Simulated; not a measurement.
# CaO with Cd replacing Ca: Gradients around a point defect

Defect: Cd replacing Ca, neutral cell, 54 atoms; a supercell of CaO (rock salt type, Fm-3m) built from a COD entry, with the ions relaxed around the defect (PBE).

Space group Fm-3m (No. 225); a = 14.4390 Å.

| site | Wyckoff | site symmetry | x | y | z |
| --- | --- | --- | --- | --- | --- |
| Cd | 4a | m-3m | 0.0000 | 0.0000 | 0.0000 |
| Ca2 | 48h | m.m2 | 0.1662 | 0.1662 | 0.0000 |
| Ca5 | 32f | .3m | 0.3333 | 0.1667 | 0.1667 |
| Ca15 | 24e | 4m.m | 0.5000 | 0.5000 | 0.3338 |
| O28 | 32f | .3m | 0.1666 | 0.1666 | 0.1666 |
| O30 | 24e | 4m.m | 0.5000 | 0.5000 | 0.1684 |
| O32 | 48i | m.m2 | 0.5000 | 0.3333 | 0.3333 |
| O41 | 4b | m-3m | 0.5000 | 0.5000 | 0.5000 |

One atom of each set is listed; the run and its k-mesh use a cell of 54 atoms with edges of 10.21, 10.21, 10.21 Å.

The numbers come from a DFT calculation (r2SCAN, plane waves and PAW, scalar-relativistic, 500 eV cutoff, Γ-centred 2×2×2 k-points, Fermi–Dirac smearing 0.01 eV).

Conventions: |V_zz| ≥ |V_yy| ≥ |V_xx|, η = (V_xx − V_yy)/V_zz, C_Q = eQV_zz/h.

Moments used: Q(17O) = -25.58 mb; Q(43Ca) = -40.80 mb. A dash for C_Q marks nuclei without such a moment.

Question: List the sites by distance from the defect with their parameters.

Answer: The run is not spin-polarised.

| site | atoms alike | distance (Å) | V_zz (10²¹ V/m²) | η | C_Q (MHz) |
| --- | --- | --- | --- | --- | --- |
| Cd | 1 | 0.00 | 0.00 | – | – |
| O30 | 6 | 2.43 | 3.42 | 0.00 | -2.11 |
| Ca2 | 12 | 3.39 | 0.077 | 0.57 | -0.076 |
| O28 | 8 | 4.17 | 0.049 | 0.00 | -0.031 |
| Ca15 | 6 | 4.82 | 0.13 | 0.00 | -0.128 |
| O32 | 12 | 5.38 | -0.039 | 0.82 | 0.024 |
| Ca5 | 8 | 5.89 | 0.028 | 0.00 | -0.027 |
| O41 | 1 | 7.22 | 0.00 | – | 0 |

In the pure host every site is cubic and has no gradient, so all of these come from the defect and its images; values under about 0.05 can also be noise of the relaxation.

The impurity has 6 O at 2.43 Å.

The defect repeats with the cell of 54 atoms, so it feels its images. O32, Ca5 and O41 lie about as near to a second image as to the first, so V_zz and η there (zeros too) aren't those beside a lone defect. The relaxation keeps the site symmetry m-3m of the start, so the impurity can't leave its site; a start off the site could end lower. Without spin–orbit coupling (the program notes it for Cd) the gradients can shift by some per cent, and by up to a factor of two, as the program warns.

Timing: the run behind this (54 atoms in its input) took 3.8 min of wall time on one thread of Arm Neoverse V1, with a peak memory of 2.3 GiB. Launch command: `dft run input.yaml --threads 1 --pin off --max-ram 3072MiB --backend cpu --events-out ev --progress --plain --runs-dir out`. The machine was shared, so the time is rough. The program was a development build.
